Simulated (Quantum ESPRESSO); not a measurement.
Runs of Quantum ESPRESSO 7.5 on VAs. The structure is cubic, space group Pm-3m (No. 221). The conventional cell has a = 3.068 Å, b = 3.068 Å, c = 3.068 Å, α = 90.00°, β = 90.00°, γ = 90.00°. V (site symmetry m-3m) is surrounded by 8 As at 2.66 Å. Around As (site symmetry m-3m) lie 8 V at 2.66 Å. The cell was built by a generator and needn't be a form met in nature.

```tsv
task	level	potentials or basis	cutoff (eV)	form of the LDA correlation	gap on the mesh (eV)	pressure (GPa)	moment (μB)
band structure	LDA	PseudoDojo 0.4.1 SR LDA standard	1143	PW92	none	-10.2	0.00
band structure	LDA	PseudoDojo 0.4.1 SR LDA stringent	1361	PW92	none	(a)	0.00
single point	PBE	SSSP 1.3 efficiency PBE	748	-	none	0.8	0.00
band structure	LDA	JTH 2.0 LDA	490	PW92	none	-9.8	0.00
```

Alike in all rows: spin collinear, ferromagnetic start; cell as given; k mesh 9 × 9 × 9; smearing fermi-dirac 0.05 eV.

Problem. Fill in the values left out.

Solution. (a) -10.4.

Caveats: the cutoff is low for these files, which shifts pressure and relaxed volume (some runs).

A k mesh can miss the band edges, and the runs leave out spin-orbit coupling on As.

A gap of «none» marks a metal or a gap under the smearing width.

Not every run made on this cell is shown here.

Wall times with 2 atoms in the input: PBE single point, 56 s; LDA band structure (3 runs), 68 s to 4.2 min each. They ran on one thread of Arm Neoverse V1. Each time covers all that its run computed. The hosts were shared, so the times are rough.
